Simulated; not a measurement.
Theory: DFT PBE, scalar-relativistic, plane waves, PAW. All cells share a 420 eV cutoff and Γ-centred k meshes spaced at most about 0.3 Å⁻¹ (about 0.25 or finer for metals, 2π included). No spin polarisation.

Each guess is relaxed in cell and atoms at zero pressure, on a coarse mesh first where it starts far from rest and then on a converged one. The steps can't lower the symmetry of the start, but it can rise. Energies are static (0 K, no zero-point motion).

Two unrelaxed guesses for As2CO3:

Guess 1.

```cif
data_structure
_symmetry_space_group_name_H-M 'P-3m1'
_symmetry_Int_Tables_number 164
_cell_length_a 5.0462
_cell_length_b 5.0462
_cell_length_c 4.1818
_cell_angle_alpha 90.000
_cell_angle_beta 90.000
_cell_angle_gamma 120.000
_cell_volume 92.22
loop_
_atom_site_label
_atom_site_type_symbol
_atom_site_symmetry_multiplicity
_atom_site_Wyckoff_symbol
_atom_site_fract_x
_atom_site_fract_y
_atom_site_fract_z
_atom_site_occupancy
As1 As 2 d 0.66667 0.33333 0.31210 1
C1 C 1 b 0.00000 0.00000 0.50000 1
O1 O 3 e 0.50000 0.00000 0.00000 1
```

Guess 2.

```cif
data_structure
_symmetry_space_group_name_H-M 'Pmmm'
_symmetry_Int_Tables_number 47
_cell_length_a 4.1311
_cell_length_b 4.8435
_cell_length_c 5.2013
_cell_angle_alpha 90.000
_cell_angle_beta 90.000
_cell_angle_gamma 90.000
_cell_volume 104.07
loop_
_atom_site_label
_atom_site_type_symbol
_atom_site_symmetry_multiplicity
_atom_site_Wyckoff_symbol
_atom_site_fract_x
_atom_site_fract_y
_atom_site_fract_z
_atom_site_occupancy
As1 As 1 b 0.50000 0.00000 0.00000 1
As2 As 1 a 0.00000 0.00000 0.00000 1
C1 C 1 d 0.50000 0.00000 0.50000 1
O1 O 2 o 0.50000 0.72943 0.00000 1
O2 O 1 e 0.00000 0.50000 0.00000 1
```

Question: Where do they end, and which end is lower?

Answer: Guess 1 ends lower, by 1.06 eV/atom. Guess 1: P-3m1 at 15.4 Å³/atom → P-3m1 at 17.0 Å³/atom; Guess 2: Pmmm at 17.3 Å³/atom → Pmmm at 19.3 Å³/atom. The shortest distance is 1.78 Å (As–O) in the end of guess 1 and 1.68 Å (As–O) in the end of guess 2. End of guess 1. Conventional cell: a = 5.334 Å, c = 4.135 Å. As has 3 O at 1.78 Å and 3 C at 3.29 Å; C has 6 As at 3.29 Å and 12 O at 3.37 Å (long against the sum of covalent radii); O is surrounded by 2 As at 1.78 Å, 4 O at 2.67 Å and 4 C at 3.37 Å. End of guess 2. Conventional cell: a = 3.865 Å, b = 5.107 Å, c = 5.856 Å. As on its first site has 2 O at 1.68 Å, 2 C at 1.93 Å and 2 As at 2.93 Å; C has 2 As at 1.93 Å; around O on a site of symmetry m2m lie 1 As at 1.68 Å, 1 O at 1.75 Å, 2 C at 2.56 Å and 2 O at 3.06 Å; 2 more sites not described.

Ends held by symmetry can be saddle points. Neither end is the lowest form computed: that has space group P-4m2 (No. 115) and lies 31 meV/atom below the better end. Even the lowest of the cells shown lies +0.54 eV/atom against the elements. Weakly bound directions are ill-defined at this level, which has no dispersion term (P-3m1), and this can change margins and order among such cells. C stands nearly free of neighbours here, and without spin polarisation the energy of such atoms comes out too high. Some candidate types were left out of the draw beforehand, so a known form may be missing.
